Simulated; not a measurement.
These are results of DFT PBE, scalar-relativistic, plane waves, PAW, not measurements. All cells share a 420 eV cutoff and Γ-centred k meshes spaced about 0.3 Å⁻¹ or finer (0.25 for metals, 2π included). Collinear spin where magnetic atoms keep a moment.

All energies are static (0 K, no zero-point motion).

Compare these two cells of Rb3CrAs2, each relaxed at this level.

A. (opposed, unequal moments up to 4.0 μB)

```
CELL_PARAMETERS angstrom
5.49977 0.00000 0.00000
0.00000 5.49977 0.00000
0.00000 0.00000 7.41541
ATOMIC_POSITIONS crystal
Rb 0.50000 0.50000 0.00000
Rb 0.00000 0.00000 0.00000
Rb 0.50000 0.50000 0.50000
Cr 0.00000 0.00000 0.50000
As 0.00000 0.50000 0.31391
As 0.50000 0.00000 0.68609
```

B. (opposed, unequal moments up to 4.0 μB)

```
CELL_PARAMETERS angstrom
5.31243 0.00000 0.00000
0.00000 5.31243 0.00000
0.00000 0.00000 7.71554
ATOMIC_POSITIONS crystal
Rb 0.50000 0.00000 0.34997
Rb 0.00000 0.50000 0.65003
Rb 0.00000 0.00000 0.00000
Cr 0.50000 0.50000 0.00000
As 0.50000 0.00000 0.81354
As 0.00000 0.50000 0.18646
```

Problem. Which would you expect to be lower, and how large is the difference?

Solution. B is lower, by 62 meV/atom. A has space group P-4m2 (No. 115), 37.4 Å³/atom and no gap on its mesh; B has space group P-4m2 (No. 115), 36.3 Å³/atom and no gap. Counting As atoms around Cr and Rb (those within 1.25 times the shortest such distance or 1.15 times the sum of covalent radii; a plus sign parts nearer from farther groups; the shortest distance is added where it is long for a bond; a slash parts the counts of unlike sites), A has Rb 4, Cr 4 from 3.1 Å and B has Rb 4/1+5, Cr 4. The denser one is the lower, and pressure would at first widen the difference. Even the lower one lies +0.15 eV/atom against the reference forms of the elements (uncorrected), so neither is stable at this level. Both come from trial cells of a structure search, whose lowest cell (P-6m2, 42.1 Å³/atom) lies 191 meV/atom below the lower of the two.

Another magnetic order may lie lower. Cells relaxed within their symmetry can be saddle points. Some structure types and database cells were kept out of the candidates from the start, so a known form may be missing.

Timing: 3 of the runs behind this (PBE cell relaxation; inputs of 6 atoms) took 5.3 to 7.1 min of wall time each, on one thread of Arm Neoverse V2. Launch command: `dft run input.yaml --threads 1 --pin off --max-ram 2560MiB --backend cpu --events-out ev --progress --plain --runs-dir out`. The hosts were shared, and the program was a development build.
